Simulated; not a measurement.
# Calculated with an electronic-structure code: Bi2Au, settings compared

Input:

```yaml
crystal:
  lattice:
    - [-0.05581213, 4.26311645, -0.02435767]
    - [6.63685312, -2.21521045, 0.11064714]
    - [1.19466548, 0.01548518, -5.52090315]
  atoms:
    - { symbol: Bi, position: [0.146089, 0.362208, 0.776588] }
    - { symbol: Bi, position: [0.735499, 0.675754, 0.285508] }
    - { symbol: Bi, position: [0.574898, 0.099862, 0.288776] }
    - { symbol: Bi, position: [0.444513, 0.896054, 0.835304] }
    - { symbol: Au, position: [0.245885, 0.428009, 0.221929] }
    - { symbol: Au, position: [0.837716, 0.555574, 0.802001] }
kpoints:
  mp_grid: { grid: [5, 3, 3], shift: [0.0, 0.5, 0.0] }
magnetization:
  spin_polarized: false
scf:
  occupations: { method: gaussian, width: 0.0487 }
hamiltonian:
  pseudopotentials: { kind: paw }
  xc: r2scan
basis:
  ecutwfc: 500
output:
  forces: true
  stress: true
  eigenvalues: true
  write_density: true
  write_potential: true
  elf: true
  volumetric_format: npy
```

The command:

```bash
dft run input.yaml --threads 1 --pin off --max-ram 2560MiB --backend cpu --events-out ev --progress --plain --runs-dir out
```

Origin of the cell: a known structure type with other elements, at an estimated volume, so it need not be a known compound.

Output of this run (shortened):

```
Pseudopotentials: kind: paw
Pseudopotential: Bi, paw, valence charge 15, recommended cutoff 500 eV (meta_gga), Bi.paw
Pseudopotential: Au, paw, valence charge 19, recommended cutoff 500 eV (meta_gga), Au.paw
Functional definition: r2SCAN
  exchange = r2scan_x(k0 = k0, k1 = k1, a1 = a1)
  correlation = r2scan_c
Crystal: 6 atoms, lattice volume = 156.021 Å³
Basis set: ecut = 500 eV, 3959 PW (Γ), exchange–correlation on 128×216×180 points (64 copies of the dense FFT grid, shifted against one another)
Bands: 59, of which v1, the nominal top of the filled ones, is band 49 counted from 1 (48 counted from 0)
Symmetry: 1 space group operations
Space group: P1 (ITA 1), of the structure as read, at distance tolerance 5.4e-5 Å
[… 7 lines left out …]
Initial density: superposition of atomic densities (neutral atoms: chi_scale 0, normalization atom), corrected by the library's trained network
Functional: x = r2scan, c = r2scan; τ floored in thin density (d = 2e-4 eV/Å³)
SCF iter   1: F=—  HF=-75966.568171 eV  Δρ=7.46e-3  dr2=9.99e-2  dr2_τ=8.00e-2  defer=26
SCF iter   2: F=—  HF=-75966.612606 eV  Δρ=3.34e-3  dr2=2.04e-2  dr2_τ=2.11e-3  defer=83
SCF iter   3: F=—  HF=-75966.614619 eV  Δρ=1.32e-3  dr2=4.01e-3  dr2_τ=1.03e-4  defer=83
SCF iter   4: F=—  HF=-75966.615394 eV  Δρ=3.61e-4  dr2=3.97e-4  dr2_τ=9.48e-6  defer=83
SCF iter   5: F=—  HF=-75966.615504 eV  Δρ=1.11e-4  dr2=2.89e-5  dr2_τ=1.39e-6  defer=83
SCF iter   6: F=—  HF=-75966.615518 eV  Δρ=3.06e-5  dr2=2.96e-6  dr2_τ=1.41e-7  defer=83
SCF iter   7: F=—  HF=-75966.615519 eV  Δρ=1.37e-5  dr2=6.04e-7  dr2_τ=4.10e-8  defer=83
SCF iter   8: F=-75966.615519 eV  HF=-75966.615519 eV  Δρ=5.31e-6  dr2=8.53e-8  dr2_τ=7.45e-9
SCF 1 converged in 8 iterations: F = -75966.615519 eV  dr2 = 8.53e-8
SCF converged after 8 iterations
Free energy (F): -75966.615519 eV
Harris-Foulkes:  -75966.615519 eV  (|F-HF|=2.74e-8)
Internal energy: -75966.610752 eV  (E = F + TS)
E sigma→0 (E₀):  -75966.613135 eV
Entropy (-TS):   -0.004768 eV (-0.795 meV/atom)
Fermi energy:    14.040399 eV
--- Per-component energies (eV) ---
  E_band       = -992.384188
  E_kinetic    = 2437.871335
  E_local      = -11578.720495  (includes V_loc(G=0)·N_el)
  E_nonlocal   = 2395.695765
  E_hartree    = 4426.921383
  E_xc         = -1007.254875
  E_vxc        = -1251.587094  (∫ρ·V_xc dr)
  E_paw        = -62218.835688  (= ΣΔE_a)
  E_vpaw       = -1935.909548  (= ΣTr[D̂ρ^β])
  E_aug_tail   = 0.000355  (compensation charges beyond the density's cutoff)
  E_vtau       = 86.426379  (kinetic-family band-sum trace: ∫τ·v_τ [+ j·A + Jᵃ·Aᵃ] dr)
  E_ewald      = -10425.438072
  E_core_change = 3.149541  (= ΣΔE_core)
  E_smearing   = -0.004768  (= −TS)
  Σ components = -75966.615519   (vs F -75966.615519, Δ=0.00e0)
--- Forces (eV/Å), atoms counted from 1 ---
  atom   1  Bi    -8.757382     8.513460     2.362789
  atom   2  Bi     5.554711     4.843566    -1.324477
  atom   3  Bi     0.156591     0.189009    -0.059540
  atom   4  Bi     0.401977     0.129755     0.475152
  atom   5  Au    -4.971927    -4.571956    -1.014954
  atom   6  Au     7.616052    -9.103859    -0.438937
  max |Σ_I F_I| component: 3.27e-5 eV/Å
--- Stress (GPa, compression-positive) ---
       23.062238      -3.446155      -3.976380
       -3.446154      29.347083      -1.653562
       -3.976380      -1.653562      12.347177
  P = ⅓ Tr σ = 21.5855 GPa (215.855 kbar)
```

The same input was run again with these changes:

1. `magnetization` { spin_polarized: false } → { spin_polarized: true } (starts: random); typed moments: Bi1 4, Bi2 0.5, Bi3 4, Bi4 -2, Au5 -1, Au6 -4
2. `accuracy` default → high; `scf.occupations.width` 0.0487 → default; `scf.occupations.method` gaussian → tetrahedron_uncorrected
3. `crystal.symmetry` default → { detect: false }; `hamiltonian.hubbard` default → { sites: [{ species: Au, l: d, u_eff: 4.0 }], double_counting: fll }
4. `basis.ecutrho_ratio` default → 9; `basis.ecutwfc` 500 → "44.1 Ry"

```json
{"run": "base", "end": "converged", "SCF iterations": "8", "P (GPa)": "21.59", "max force component (eV/Å)": "9.104", "moment (μB)": "–", "ΔE(σ→0) (meV/atom)": "0"}
{"run": "1", "end": "converged", "SCF iterations": "18", "P (GPa)": "21.59", "max force component (eV/Å)": "9.104", "moment (μB)": "0.00", "ΔE(σ→0) (meV/atom)": "0.00"}
{"run": "2", "end": "converged", "SCF iterations": "12", "P (GPa)": "21.88", "max force component (eV/Å)": "9.091", "moment (μB)": "–", "ΔE(σ→0) (meV/atom)": "25.56"}
{"run": "3", "end": "converged", "SCF iterations": "10", "P (GPa)": "22.19", "max force component (eV/Å)": "9.153", "moment (μB)": "–", "ΔE(σ→0) (meV/atom)": "–"}
{"run": "4", "end": "converged", "SCF iterations": "8", "P (GPa)": "21.58", "max force component (eV/Å)": "9.103", "moment (μB)": "–", "ΔE(σ→0) (meV/atom)": "-0.93"}
```

Energies are compared only where functional, datasets, charge and starting cell are the same.

Caveats of the base run: no spin-orbit coupling, though heavy elements are present; the given cell is far from equilibrium, with atoms too close or a volume far off; the k mesh is coarse if the cell is a metal.

Run 1: a starting moment was lost.

The base run took 35 s on 1 thread of Intel(R) Xeon(R) Platinum 8488C (Sapphire Rapids) (shared host), peak memory 0.87 GiB, from the program's own first density.
